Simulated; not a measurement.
Trial structure of Bi2Te2O, not yet relaxed:

```
CELL_PARAMETERS angstrom
8.39151 0.00000 0.00000
0.00000 8.39151 0.00000
0.00000 0.00000 4.79660
ATOMIC_POSITIONS crystal
Bi 0.11420 0.61420 0.00000
Bi 0.88580 0.38580 0.00000
Bi 0.61420 0.88580 0.00000
Bi 0.38580 0.11420 0.00000
Te 0.68120 0.18120 0.50000
Te 0.31880 0.81880 0.50000
Te 0.18120 0.31880 0.50000
Te 0.81880 0.68120 0.50000
O 0.50000 0.50000 0.00000
O 0.00000 0.00000 0.00000
```

The calculation used DFT PBE, scalar-relativistic, plane waves, PAW. Plane waves to 420 eV, a k mesh through Γ of 2×2×4 on the computed 10-atom cell and Gaussian smearing (0.10 eV); no spin polarisation.

Formation energies are uncorrected and refer to the elements' standard structures at the same level (O₂ as a molecule).

Q: How far from equilibrium is it?

A: The pressure is -3.7 GPa (the mean over three directions, positive in compression), the largest force is 3.77 eV/Å, and the energy is +0.65 eV/atom against the elements. The shortest distance is 2.71 Å.

Q: How much does it gain on relaxing, and where does it end?

A: Relaxing gains about 0.85 eV/atom (the start's value is from the coarse mesh, so the gain is rough) in 34 ionic steps and ends at −0.20 eV/atom on the finer mesh. The symmetry stays P4/mbm (No. 127). The volume per atom shrinks by 16.4 %, from 33.8 to 28.2 Å³. The shortest distance goes from 2.71 Å (Bi–Bi) to 2.42 Å (Bi–O). The ratio c/a of the conventional cell changes by a factor of 1.69. Conventional cell: a = 6.635 Å, c = 6.416 Å. Bi is surrounded by 2 O at 2.42 Å and 2 Te at 3.22 Å; Te is surrounded by 1 Te at 2.92 Å, 2 Bi at 3.22 Å and 4 Te at 3.55 Å; around O lie 4 Bi at 2.42 Å.

The last run used a 6×6×6 mesh for its 10-atom cell and Gaussian smearing of 0.10 eV. These runs have no spin–orbit coupling, which can matter for Bi and Te. The reference form of Te is held partly by dispersion forces, which this level lacks. The relaxation can't lower the symmetry of the start. A structure relaxed within its symmetry needn't be a true minimum. Another cell of Bi2Te2O relaxed alike, in I4/mmm, lies 159 meV/atom lower, so this cell isn't the stable form at this level.

Wall time of the runs, where recorded: PBE single point (10 atoms), 27 s; PBE cell relaxation (4 runs, 5 to 10 atoms), 1.8 to 8.2 min each. They ran on one thread of Intel Xeon at 2.7 GHz. Launch command: `dft run input.yaml --threads 1 --pin off --max-ram 2560MiB --backend cpu --events-out ev --progress --plain --runs-dir out`. This isn't a like-for-like benchmark. The hosts were shared with other jobs. The program was a development build.
